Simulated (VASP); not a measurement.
# Al: relaxation of the cell

Al, Im-3m (no. 229), 1 atom in the cell. LAK; PAW potentials Al_GW (PBE set).

What the run is for: choice of potentials; Relaxation passes: 2.

## Input

INCAR.step1:
```
ALGO = Normal ; EDIFF = 1E-7
EDIFFG = -0.005 ; ENCUT = 550
GGA_COMPAT = F ; IBRION = 2
ISIF = 3 ; ISMEAR = 1
LASPH = T ; LCHARG = F
LMIXTAU = T ; LREAL = F
LWAVE = F ; METAGGA = LAK
NELM = 120 ; NELMIN = 4
NSW = 60 ; PREC = Accurate
SIGMA = 0.1
```

INCAR.step3, as INCAR.step1 but for:
```
- EDIFFG = -0.005
- IBRION = 2
- ISIF = 3
- NELMIN = 4
- NSW = 60
+ ISIF = 2
```

KPOINTS:
```
k-points
0
Gamma
  14 14 14
```

POSCAR.step1:
```
Al
1.0
   -1.5912186900      1.5912186900      1.5912186900
    1.5912186900     -1.5912186900      1.5912186900
    1.5912186900      1.5912186900     -1.5912186900
Al
1
Direct
    0.0000000000      0.0000000000      0.0000000000
```

Commands (each step's output is kept before the next begins):
```
cat potpaw_PBE.64/Al_GW/POTCAR > POTCAR
cp INCAR.step1 INCAR
cp POSCAR.step1 POSCAR
mpirun -np 1 vasp_std > vasp.out
cp CONTCAR POSCAR
mpirun -np 1 vasp_std > vasp.out
cp CONTCAR POSCAR
cp INCAR.step3 INCAR
mpirun -np 1 vasp_std > vasp.out
```

## Result

- Volume (A^3): 16.116
- Pressure left (GPa): 0.03
- Ionic steps: 2
- SCF steps in all: 66

Ionic steps (each pass sets up its plane waves anew for its first cell):

| Pass | Step | Energy (eV) | Volume (A^3/atom) | Pressure (GPa) | SCF steps |
|---|---|---|---|---|---|
| 1 | 1 | -2.72512 | 16.1157 | 0.03 | 22 |
| 2 | 2 | -2.72512 | 16.1157 | 0.03 | 22 |

The volume after each pass is 16.1157, 16.1157 A^3/atom.

VASP 6.6.1 took 70 s on 1 core (Intel Xeon 6975P-C (Granite Rapids)), a shared host.
